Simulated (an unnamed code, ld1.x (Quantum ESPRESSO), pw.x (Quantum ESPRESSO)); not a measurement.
# Equation-of-state test of one TM potential (molybdenum)

* Element: molybdenum
* Generator: ld1.x (Quantum ESPRESSO) 7.5
* Type: norm-conserving Troullier–Martins (Kleinman–Bylander form)
* Functional: PBEsol
* Relativity: scalar-relativistic
* Frozen core: [Kr]
* Valence charge: 6
* Reference configuration: 4d5 5s1 5p0
* Partial waves: 5p (bound, empty): rc 3.00 bohr; 4d (bound): rc 1.85 bohr; 5s (bound): rc 2.20 bohr
* Local potential: the s channel
* Core correction: Bessel-smoothed model core inside 1.25 bohr

Crystal test: sc Mo in pw.x 7.5, no spin, 13³ k-points, Fermi–Dirac smearing 0.01 Ry, cutoffs 60/240 Ry. The reference is all-electron LAPW (unnamed code) with the same functional, mesh and smearing; V0 and B0 come from Birch–Murnaghan fits to the pressures at five volumes. Errors are pseudo minus all-electron; Δ is the rms difference of the E(V) curves that follow from these fits, minima aligned, over ±6 % about the mean V0. Mesh and smearing are coarse, so the numbers serve the comparison and aren't converged zero-temperature values; the lattice is a test structure that the element need not adopt.

All-electron: a0 = 2.571 Å (V0 = 17.00 Å³/atom), B0 = 209.2 GPa.

Task: How far does the potential miss the all-electron equation of state?

Result: mean pressure error (GPa): +8.22; a0 (Å): 2.604; a0 error (%): +1.28; B0 error (%): -2.8; Δ (meV/atom): 30.0. The largest radius (3.00 bohr) exceeds half the bond length (2.44 bohr), so the spheres overlap, which is one possible source of error among others. This is a poor potential for the solid.

```json
{"V (Å³/atom)": "16.318", "P all-electron (GPa)": "9.41", "P pseudo (GPa)": "19.16"}
{"V (Å³/atom)": "16.748", "P all-electron (GPa)": "3.29", "P pseudo (GPa)": "12.19"}
{"V (Å³/atom)": "17.177", "P all-electron (GPa)": "-2.07", "P pseudo (GPa)": "6.07"}
{"V (Å³/atom)": "17.606", "P all-electron (GPa)": "-6.76", "P pseudo (GPa)": "0.70"}
{"V (Å³/atom)": "18.036", "P all-electron (GPa)": "-10.86", "P pseudo (GPa)": "-4.03"}
```

Task: At the middle volume, how do free energy and pressure move when the wave cutoff is lowered (ecutrho kept at four times it)?

Result:

```json
{"cutoff (Ry)": "27", "shift of F (meV/atom)": "+1822.0", "shift of P (GPa)": "-64.39"}
{"cutoff (Ry)": "36", "shift of F (meV/atom)": "+195.2", "shift of P (GPa)": "-11.07"}
{"cutoff (Ry)": "48", "shift of F (meV/atom)": "+4.6", "shift of P (GPa)": "-0.53"}
```

Input at the middle volume:

```
&control
  calculation='scf', prefix='x', pseudo_dir='./', outdir='./tmp', tstress=.true., disk_io='none'
/
&system
  ibrav=0, nat=1, ntyp=1, ecutwfc=60, ecutrho=240, nbnd=10,
  occupations='smearing', smearing='fd', degauss=0.01
/
&electrons
  conv_thr=1e-09, mixing_beta=0.4, electron_maxstep=70
/
ATOMIC_SPECIES
Mo 1.0 Mo.UPF
CELL_PARAMETERS angstrom
  2.58017466 0.00000000 0.00000000
  0.00000000 2.58017466 0.00000000
  0.00000000 0.00000000 2.58017466
ATOMIC_POSITIONS crystal
Mo 0.0000 0.0000 0.0000
K_POINTS automatic
13 13 13 0 0 0
```

```bash
pw.x < Mo.scf.in > Mo.scf.out
```

Lines of the output:

```
Message from routine setup:
     using ibrav=0 with symmetry is DISCOURAGED, use correct ibrav instead
     lattice parameter (alat)  =       4.8758  a.u.
     unit-cell volume          =     115.9161 (a.u.)^3
     number of electrons       =         6.00
     number of Kohn-Sham states=           10
     kinetic-energy cutoff     =      60.0000  Ry
     charge density cutoff     =     240.0000  Ry
     scf convergence threshold =      1.0E-09
     Exchange-correlation= PBESOL
     number of k points=    84  Fermi-Dirac smearing, width (Ry)=  0.0100
     iteration #  1     ecut=    60.00 Ry     beta= 0.40
     total energy              =     -34.07836327 Ry
     estimated scf accuracy    <       0.07361360 Ry
     iteration #  2     ecut=    60.00 Ry     beta= 0.40
     total energy              =     -34.08027065 Ry
     estimated scf accuracy    <       0.00886494 Ry
     iteration #  3     ecut=    60.00 Ry     beta= 0.40
     total energy              =     -34.08166065 Ry
     estimated scf accuracy    <       0.00045278 Ry
     iteration #  4     ecut=    60.00 Ry     beta= 0.40
     total energy              =     -34.08168302 Ry
     estimated scf accuracy    <       0.00003488 Ry
     iteration #  5     ecut=    60.00 Ry     beta= 0.40
     total energy              =     -34.08169128 Ry
     estimated scf accuracy    <       0.00000140 Ry
     iteration #  6     ecut=    60.00 Ry     beta= 0.40
     total energy              =     -34.08169156 Ry
     estimated scf accuracy    <          9.4E-09 Ry
     iteration #  7     ecut=    60.00 Ry     beta= 0.40
     the Fermi energy is    12.3870 ev
!    total energy              =     -34.08169157 Ry
     estimated scf accuracy    <          9.5E-10 Ry
     smearing contrib. (-TS)   =      -0.00361993 Ry
     The total energy is F=E-TS. E is the sum of the following terms:
     one-electron contribution =       9.93216973 Ry
     hartree contribution      =       0.75068555 Ry
     xc contribution           =     -23.81211487 Ry
     ewald contribution        =     -20.94881205 Ry
     convergence has been achieved in   7 iterations
          total   stress  (Ry/bohr**3)                   (kbar)     P=       60.72
     Message from routine punch:
     Nothing written, as per user request (disk_io='none')
```

The run at the middle volume (84 k-points, 7 iterations) took about 4.2 s on one core of a shared host (Neoverse-V2, 96 threads, 742 GiB, load 34).
